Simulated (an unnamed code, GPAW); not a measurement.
# C2 in line between two Pd chains: relaxation, then transmission at several levels

Aim: the conductance of C2 in line between two Pd chains after relaxation, and whether geometry, basis or functional moves it most.

Program: GPAW 26.7.0 and the unnamed code. Level of theory: unnamed-code plane waves; relaxation of the junction with the lead ends held; PAW set soft_1, in the first sound run; inputs show where later runs differ. Results are calculated unless marked as measured.

Report form: the programs' logs are mostly left out.

**1. The starting structure**

The cell holds 18 atoms: 16 Pd and 2 C. Its edges and angles: a = 9.000 Å, b = 9.000 Å, c = 42.457 Å, α = 90.0°, β = 90.0°, γ = 90.0°. Regions: left lead, 8 atoms (8 Pd); channel, 2 atoms (2 C); right lead, 8 atoms (8 Pd). Vacuum lies along a and b. The structure is stacked along c, and the current runs across the ab planes.

**2. Relaxation**

Transmission follows bond lengths closely, so the atoms between the held lead ends are relaxed first, from a slightly shaken start that lets symmetry break.

Input file input.yaml:

```yaml
crystal:
  lattice:
    - [9.0, 0.0, 0.0]
    - [0.0, 9.0, 0.0]
    - [0.0, 0.0, 42.457]
  atoms:
    - { symbol: Pd, position: [0.5, 0.5, 0.0294415526] }
    - { symbol: Pd, position: [0.5, 0.5, 0.0883246579] }
    - { symbol: Pd, position: [0.5, 0.5, 0.1472077631] }
    - { symbol: Pd, position: [0.5, 0.5, 0.2060908684] }
    - { symbol: Pd, position: [0.5, 0.5, 0.2649739737] }
    - { symbol: Pd, position: [0.5, 0.5, 0.3238570789] }
    - { symbol: Pd, position: [0.4985588666, 0.4962330108, 0.3832163203] }
    - { symbol: Pd, position: [0.4963072847, 0.5067130519, 0.4422762645] }
    - { symbol: C, position: [0.4988024569, 0.5019017191, 0.4865357343] }
    - { symbol: C, position: [0.5094465647, 0.4969224511, 0.5153555883] }
    - { symbol: Pd, position: [0.5017258021, 0.4990681632, 0.5591484548] }
    - { symbol: Pd, position: [0.5016892477, 0.5035874695, 0.616888217] }
    - { symbol: Pd, position: [0.5, 0.5, 0.6761429211] }
    - { symbol: Pd, position: [0.5, 0.5, 0.7350260263] }
    - { symbol: Pd, position: [0.5, 0.5, 0.7939091316] }
    - { symbol: Pd, position: [0.5, 0.5, 0.8527922369] }
    - { symbol: Pd, position: [0.5, 0.5, 0.9116753421] }
    - { symbol: Pd, position: [0.5, 0.5, 0.9705584474] }
kpoints:
  mp_grid: { grid: [1, 1, 2] }
hamiltonian:
  xc: pbe
  pseudopotentials: { kind: paw, paw: { folder: soft_1 } }
scf:
  occupations: { method: fermi_dirac, width: 0.1 }
relax:
  f_tol: 0.03
  max_steps: 80
  constraints: [{ sites: [0, 1, 2, 3, 4, 5, 12, 13, 14, 15, 16, 17] }]
```

Started as:

```
> dft run input.yaml --threads 4 --pin off --max-ram 8192MiB --backend cpu --events-out ev --progress --plain --runs-dir out
```

Elapsed: 4.1 min, on 4 threads of Arm Neoverse V2, shared host; peak memory 5 GiB.

The steps of the relaxation:

```csv
step,energy less that of the first step (eV),largest force component (eV/Å)
1,0.0000,4.0505
2,-0.1245,1.0080
3,-0.1573,0.1845
4,-0.2271,0.9294
5,-0.2932,0.9806
6,-0.3087,0.2886
7,-0.3276,0.1265
8,-0.3292,0.0253
9,-0.3292,0.0247
10,-0.3296,0.0317
11,-0.3297,0.0284
12,-0.3297,0.0293
13,-0.3299,0.0113
14,-0.3300,0.0157
```

The atoms that moved most (Å):

```csv
atom,dx,dy,dz,length
Pd11,-0.147,-0.591,-0.050,0.611
Pd8,0.125,0.536,-0.003,0.550
Pd7,-0.020,-0.241,0.057,0.249
Pd12,0.053,0.236,-0.059,0.249
C10,-0.103,-0.080,-0.013,0.131
C9,0.032,0.086,-0.057,0.109
```

This step gave:

```
free energy         : -112025.4981 eV
smearing term TS    : 1.700 eV
symmetry operations : 1
```

The relaxation lowered the energy of the cell by 0.330 eV.

**3. Plane-wave reference (PBE)**

Plane waves give the reference curve, free of the bias of atom-centred orbitals.

This step: unnamed-code plane waves; Landauer transmission by layers, zero bias; PAW set soft_1 (unnamed code).

Input file input.yaml:

```yaml
crystal:
  lattice:
    - [9.0, 0.0, 0.0]
    - [0.0, 9.0, 0.0]
    - [0.0, 0.0, 42.457]
  atoms:
    - { symbol: Pd, position: [0.5, 0.5, 0.0294415526] }
    - { symbol: Pd, position: [0.5, 0.5, 0.0883246579] }
    - { symbol: Pd, position: [0.5, 0.5, 0.1472077631] }
    - { symbol: Pd, position: [0.5, 0.5, 0.2060908684] }
    - { symbol: Pd, position: [0.5, 0.5, 0.2649739737] }
    - { symbol: Pd, position: [0.5, 0.5, 0.3238570789] }
    - { symbol: Pd, position: [0.4962995098, 0.4694223896, 0.3845622388] }
    - { symbol: Pd, position: [0.510145135, 0.5662526021, 0.4421997902] }
    - { symbol: C, position: [0.502317152, 0.5115038743, 0.485181616] }
    - { symbol: C, position: [0.4980552087, 0.4880114447, 0.5150604457] }
    - { symbol: Pd, position: [0.4854005612, 0.4333640025, 0.5579764671] }
    - { symbol: Pd, position: [0.5075797084, 0.5297732113, 0.6155043425] }
    - { symbol: Pd, position: [0.5, 0.5, 0.6761429211] }
    - { symbol: Pd, position: [0.5, 0.5, 0.7350260263] }
    - { symbol: Pd, position: [0.5, 0.5, 0.7939091316] }
    - { symbol: Pd, position: [0.5, 0.5, 0.8527922369] }
    - { symbol: Pd, position: [0.5, 0.5, 0.9116753421] }
    - { symbol: Pd, position: [0.5, 0.5, 0.9705584474] }
kpoints:
  mp_grid: { grid: [1, 1, 2] }
hamiltonian:
  xc: pbe
  pseudopotentials: { kind: paw, paw: { folder: soft_1 } }
scf:
  occupations: { method: fermi_dirac, width: 0.1 }
output:
  transmission:
    leads: [[0, 1]]
    e_range: [-2, 2]
    de: 0.025
    kmesh: [1, 1]
    reduced_basis: true
  write_potential: true
  write_density: true
  volumetric_format: npy
  elf: true
```

Elapsed: 2.1 min, on 4 threads; peak memory 5.2 GiB.

Numbers from this step:

* free energy: -112025.4982 eV
* lead level: 0 eV from the Fermi level
* transmission at the Fermi level (one spin): 2.443
* open channels of the lead at the Fermi level (one spin): 4
* step of the potential along the lead: 1.2 meV
* offset of the lead: 0 Å
* filling of the lead less its bulk value, in size: 10.9 meV
* conductance: 2.353 G₀

One spin. Transmission, zone mean against energy, zero at the Fermi level:

```csv
energy (eV),"transmission, zone mean"
-2.000,1.14
-1.900,1.16
-1.800,1.26
-1.700,1.41
-1.600,1.59
-1.500,1.75
-1.425,1.79
-1.400,1.78
-1.300,1.60
-1.200,1.18
-1.100,0.706
-1.000,0.540
-0.900,1.53
-0.825,1.79
-0.800,1.77
-0.700,1.45
-0.600,2.01
-0.500,1.15
-0.400,1.76
-0.300,1.91
-0.200,2.40
-0.100,2.63
0.000,2.44
0.100,1.37
0.200,0.325
0.300,0.258
0.400,0.204
0.500,0.165
0.600,0.137
0.700,0.117
0.800,0.103
0.900,0.0921
1.000,0.0845
1.100,0.0790
1.200,0.0751
1.300,0.0724
1.400,0.0706
1.500,0.0696
1.600,0.0693
1.700,0.0695
1.800,0.0703
1.900,0.0715
2.000,0.0732
```

One spin. Table of open channels, zone mean by energy, zero at the Fermi level:

energy (eV), open channels, zone mean and a bar from the least value:
```
   -2.000       3.00 ###############
   -1.900       3.00 ###############
   -1.800       3.00 ###############
   -1.700       3.00 ###############
   -1.600       3.00 ###############
   -1.500       3.00 ###############
   -1.400       3.00 ###############
   -1.300       3.00 ###############
   -1.200       3.00 ###############
   -1.100       5.00 ##############################
   -1.000       5.00 ##############################
   -0.900       5.00 ##############################
   -0.800       5.00 ##############################
   -0.700       5.00 ##############################
   -0.600       5.00 ##############################
   -0.500       4.00 ######################
   -0.400       4.00 ######################
   -0.300       4.00 ######################
   -0.200       4.00 ######################
   -0.100       4.00 ######################
    0.000       4.00 ######################
    0.100       4.00 ######################
    0.200       1.00 
    0.300       1.00 
    0.400       1.00 
    0.500       1.00 
    0.600       1.00 
    0.700       1.00 
    0.800       1.00 
    0.900       1.00 
    1.000       1.00 
    1.100       1.00 
    1.200       1.00 
    1.300       1.00 
    1.400       1.00 
    1.500       1.00 
    1.600       1.00 
    1.700       1.00 
    1.800       1.00 
    1.900       1.00 
    2.000       1.00
```

Crystal 0, spin -, k parallel (0, 0); distinct values, listed up to 1.5 1/Å. Table of Im kz of the slowest decaying states by energy, zero at the Fermi level:

```csv
energy (eV),decay 1 (Å⁻¹),decay 2 (Å⁻¹),decay 3 (Å⁻¹),decay 4 (Å⁻¹)
-2.000,0.728,0.818,0.819,1.35
-1.800,0.678,0.728,0.729,1.33
-1.600,0.614,0.615,0.624,1.31
-1.400,0.452,0.453,0.565,1.29
-1.200,0.0750,0.0801,0.497,1.27
-1.000,0.418,1.25,1.26,1.37
-0.800,0.320,1.23,1.24,1.35
-0.600,0.173,1.21,1.22,1.33
-0.400,0.395,0.395,1.19,1.20
-0.200,0.552,1.17,1.17,1.28
0.000,0.656,0.656,1.15,1.15
0.200,0.0871,0.0874,0.101,0.734
0.400,0.177,0.177,0.225,0.797
0.600,0.228,0.228,0.302,0.850
0.800,0.263,0.263,0.361,0.894
1.000,0.289,0.289,0.411,0.933
1.200,0.307,0.307,0.454,0.966
1.400,0.320,0.320,0.492,0.972
1.600,0.327,0.327,0.525,0.943
1.800,0.330,0.330,0.555,0.914
2.000,0.327,0.327,0.582,0.884
```

Crystal 0, spin -, k parallel (0, 0). Re kz of states that move upwards against energy, zero at the Fermi level:

```csv
energy (eV),channel 1 (Å⁻¹),channel 2 (Å⁻¹),channel 3 (Å⁻¹),channel 4 (Å⁻¹),channel 5 (Å⁻¹)
-2.000,-0.781,-0.781,0.603,-,-
-1.800,-0.711,-0.711,0.637,-,-
-1.600,-0.646,-0.646,0.672,-,-
-1.400,-0.586,-0.586,0.707,-,-
-1.200,-0.527,-0.527,0.744,-,-
-1.000,-0.470,-0.470,0.486,0.486,0.783
-0.800,-0.413,-0.413,0.750,0.750,0.826
-0.600,-0.355,-0.355,0.873,1.10,1.10
-0.400,-0.294,-0.294,0.204,0.927,-
-0.200,-0.226,-0.226,0.335,0.993,-
0.000,-0.141,-0.141,0.425,1.08,-
0.200,0.497,-,-,-,-
0.400,0.557,-,-,-,-
0.600,0.609,-,-,-,-
0.800,0.655,-,-,-,-
1.000,0.695,-,-,-,-
1.200,0.732,-,-,-,-
1.400,0.765,-,-,-,-
1.600,0.796,-,-,-,-
1.800,0.825,-,-,-,-
2.000,0.853,-,-,-,-
```

The electrostatic potential energy of an electron (with the applied field's), less the Fermi level, planar mean oscillates, so the rows of the table below give means over windows of 2.51 Å about each position, cut where the curve ends. Its first 14 maxima inside the range that stand out by 2 % of the span (Å: eV): 2.5: 5.04, 5.0: 5.04, 7.5: 5.04, 10.0: 5.04, 12.5: 5.05, 15.0: 5.07, 17.5: 5.03, 19.9: 5.42, 21.2: 5.44, 22.6: 5.41, 24.9: 5.03, 27.4: 5.07, 29.9: 5.05, 32.4: 5.04. Its first 14 minima: 1.2: 3.38, 3.7: 3.38, 6.2: 3.37, 8.7: 3.37, 11.2: 3.37, 13.7: 3.36, 16.4: 3.37, 18.7: 3.63, 20.6: 4.83, 21.8: 4.83, 23.7: 3.63, 26.1: 3.38, 28.7: 3.37, 31.3: 3.37.

The electrostatic potential energy of an electron (with the applied field's), less the Fermi level, planar mean by z; means over each step:

z (Å), electrostatic potential energy of an electron (with the applied field's), less the Fermi level, planar mean (eV) and a bar from the least value:
```
     1.25       4.26 ####
     3.76       4.27 ####
     6.27       4.27 ####
     8.79       4.27 ####
    11.29       4.27 ####
    13.80       4.27 ####
    16.31       4.27 ####
    18.82       4.51 ############
    21.33       5.09 ##############################
    23.84       4.48 ###########
    26.35       4.28 ####
    28.86       4.27 ####
    31.37       4.27 ####
    33.88       4.27 ####
    36.40       4.27 ####
    38.91       4.27 ####
    41.41       4.14
```

The valence density, planar mean oscillates, so the rows of the table below give means over windows of 2.51 Å about each position, cut where the curve ends. Its first 14 maxima inside the range that stand out by 2 % of the span (Å: e/Å³): 1.2: 0.213, 3.7: 0.214, 6.2: 0.214, 8.7: 0.215, 11.2: 0.215, 13.7: 0.215, 16.4: 0.215, 18.7: 0.215, 21.5: 0.0407, 23.7: 0.216, 26.1: 0.215, 28.7: 0.215, 31.3: 0.215, 33.8: 0.215. Its first 14 minima: 2.5: 0.0148, 5.0: 0.0148, 7.5: 0.0149, 10.0: 0.0149, 12.5: 0.0149, 15.0: 0.0132, 17.5: 0.0143, 19.8: 0.0274, 22.7: 0.0274, 24.9: 0.0143, 27.4: 0.0133, 29.9: 0.0149, 32.4: 0.0149, 34.9: 0.0149.

Valence density, planar mean against z; means over each step:

```csv
z (Å),"valence density, planar mean (e/Å³)"
1.25,0.0886
3.76,0.0886
6.27,0.0886
8.79,0.0886
11.29,0.0886
13.80,0.0883
16.31,0.0884
18.82,0.0906
21.33,0.0376
23.84,0.0896
26.35,0.0883
28.86,0.0885
31.37,0.0886
33.88,0.0886
36.40,0.0886
38.91,0.0886
41.41,0.101
```

Electrostatic potential energy in the cb plane at fractional x = 0.496, with atoms of Pd and C within 0.2 Å of it. With pseudopotentials it is smooth inside the atoms' cores, unlike the true potential.

Ten even steps from '0' (-56 eV) to '9' (2 eV), each cell a mean:
```
99999999999999999999999999999999999999999999
99999999999999999999999999999999999999999999
99999999999999999999999999999999999999999999
99999999999999999999999999999999999999999999
99999999999999999999999999999999999999999999
99999999999999999999999999999999999999999999
99999999999999999999999999999999999999999999
99999999999999999987789999999999999999999999
99999989999999999852248999999999999999876789
68998556899988898720015877899999999998621268
15884102689743578620005621464589888898300048
04772000488400158841137500220167533688300048
04873001587200038886678732420155100378621268
47886324788400158999999987864574000278876789
89998878999754579999999999999986200379999999
99999999999988899999999999999998645789999999
99999999999999999999999999999999988999999999
99999999999999999999999999999999999999999999
99999999999999999999999999999999999999999999
99999999999999999999999999999999999999999999
99999999999999999999999999999999999999999999
99999999999999999999999999999999999999999999
99999999999999999999999999999999999999999999
99999999999999999999999999999999999999999999
```
Columns run along c (16.0 Å, from fractional 0.28 to 0.65 of the cell; values clipped at the 3rd and 97th percentile), rows up along b (9.0 Å). Atoms in or near the plane, at fractional coordinates: Pd at (0.32, 0.50), Pd at (0.38, 0.47), Pd at (0.44, 0.57), C at (0.49, 0.51), C at (0.52, 0.49), Pd at (0.56, 0.43), Pd at (0.62, 0.53).

Valence density in the cb plane at fractional x = 0.496, with atoms of Pd and C within 0.2 Å of it. It is the smooth field of the valence electrons, not physical close to the nuclei.

Ten steps, logarithmic in the rise over the least value, from '0' (0 e/Å³) to '9' (15 e/Å³), each cell a mean:
```
00000000000000000000000000000000000000000000
00000000000000000000000000000000000000000000
00000000000000000000000000000000000000000000
00000000000000000000000000000000000000000000
00000000000000000000000000000000000000000000
00000000000000000000000000000000000000000000
00000000000000000001110000000000000000000000
00000000000000000123321000000000000000011100
11001121100001101257763211111000000001234321
42113554211122211379984333322211111112478742
75235887422356532379985455544432233213699863
86337998533689853357864455555544576423699863
85336998523699963234533445555545798632478742
63224676322589852111111233344445899732244321
21112332111356531000000111122224788621111110
10000111000122210000000000001112455310000000
00000000000000000000000000000001121100000000
00000000000000000000000000000000000000000000
00000000000000000000000000000000000000000000
00000000000000000000000000000000000000000000
00000000000000000000000000000000000000000000
00000000000000000000000000000000000000000000
00000000000000000000000000000000000000000000
00000000000000000000000000000000000000000000
```
Columns run along c (16.0 Å, from fractional 0.28 to 0.65 of the cell), rows up along b (9.0 Å). Atoms in or near the plane, at fractional coordinates: Pd at (0.32, 0.50), Pd at (0.38, 0.47), Pd at (0.44, 0.57), C at (0.49, 0.51), C at (0.52, 0.49), Pd at (0.56, 0.43), Pd at (0.62, 0.53).

ELF in the cb plane at fractional x = 0.496, with atoms of Pd and C within 0.2 Å of it. It is the smooth field of the valence electrons, not physical close to the nuclei.

Ten even steps from '0' (0.00) to '9' (0.82), each cell a mean:
```
00000000000000000000000000000000000000000000
00000000000000000000000000000000000000000000
00000000000000000000000000000000000000000000
00000000000000000000000000000000000000000000
00000000000000000001110000000000000000000000
00000000000000000011111000000000000000001000
11111111000000000012221111110000000000111110
11111111111111110024432233322211111001122211
22112222111112220145553367655542112111234421
42223454222223331243343698888874222211455542
54224445422355542343344875997895233322443442
44234324422443442344444952892694455422533442
44234434423532342234435976982684434532455542
53224555322443442223225888997964423422344322
32222333212355431122223566778743544411222211
11111111111233211111111233445422455200121111
11111111111111110000000111122112232100011110
10000000000111100000000000000011221100000000
00000000000000000000000000000001111000000000
00000000000000000000000000000000000000000000
00000000000000000000000000000000000000000000
00000000000000000000000000000000000000000000
00000000000000000000000000000000000000000000
00000000000000000000000000000000000000000000
```
Columns run along c (16.0 Å, from fractional 0.28 to 0.65 of the cell), rows up along b (9.0 Å). Atoms in or near the plane, at fractional coordinates: Pd at (0.32, 0.50), Pd at (0.38, 0.47), Pd at (0.44, 0.57), C at (0.49, 0.51), C at (0.52, 0.49), Pd at (0.56, 0.43), Pd at (0.62, 0.53).

T at the Fermi level is 2.44 of 4 open channels a spin.

[end of part 1 of 3]

[Logs are printed without paths, hosts, clocks, repeated set-up lines and the standing remarks that a program may print on its own settings, such as how far it seeks lower states.]

[Hosts, paths, dates, database ids (printed as entryN), source tags and the programs' standing remarks are cut or masked in the printed files.]
